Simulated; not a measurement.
A free-standing puckered monolayer of As was relaxed with 5 functionals, cell and atoms free, the symmetry of the start kept (meshes: PBE 6×6×1, r2SCAN 6×6×1, PBEsol 6×6×1, LDA 6×6×1, HSE06 4×4×1). (Calculated; spin-unpolarised; the phase may be known or hypothetical.)

The PBEsol result:
```xyz
4
Lattice="4.3631 0.0000 0.0000 0.0000 3.7196 0.0000 0.0000 0.0000 28.2704" Properties=species:S:1:pos:R:3 pbc="T T F"
As    0.2540    0.0000   10.7008
As    1.9275    1.8598   10.7008
As    2.4356    1.8598    8.2992
As    4.1091    0.0000    8.2992
```
The sheet repeats along a and b alone.

In-plane lattice: a = 4.363 Å, b = 3.720 Å, γ = 90.0°; thickness between the outer nuclei 2.40 Å. As is surrounded by 3 As at 2.45–2.50 Å.

(1) How does the cell change with PBE?

(2) What lattice does HSE06 give?

(3) Held at the r2SCAN cell, what mean stress do LDA and PBE find, and does its sign point to their own minimum?

Results:

(1) a = 4.731 Å, b = 3.692 Å; the area differs by +7.6 % from PBEsol's. As has 3 As at 2.49–2.51 Å.

(2) a = 4.493 Å, b = 3.725 Å; the area differs by +3.1 % from PBEsol's. As is surrounded by 3 As at 2.44–2.49 Å.

(3) Not in every case. LDA -1.43 N/m, and its relaxed area is -9.0 % from r2SCAN's; PBE +1.08 N/m, and its relaxed area is 0.0 % from r2SCAN's. Compression counts positive, so a positive stress asks for a larger cell. For PBE the signs differ: the stress is read with the atoms held, and they move too when that functional relaxes the cell.

Time and hardware: 7 timed runs behind this (inputs of 4 atoms) needed 9.5 s to 2.1 min of wall time each (median 27 s), on 2 threads of AMD EPYC 7R13 (Zen 3), plus one NVIDIA H100 GPU for 5 of the runs. Of these: LDA single point, 9.5 s on 2 threads; HSE06 relaxation, 2.1 min on one NVIDIA H100 GPU, with 2 threads. Each time covers all that its run computed. The hosts were shared with other jobs. The program was a development build.
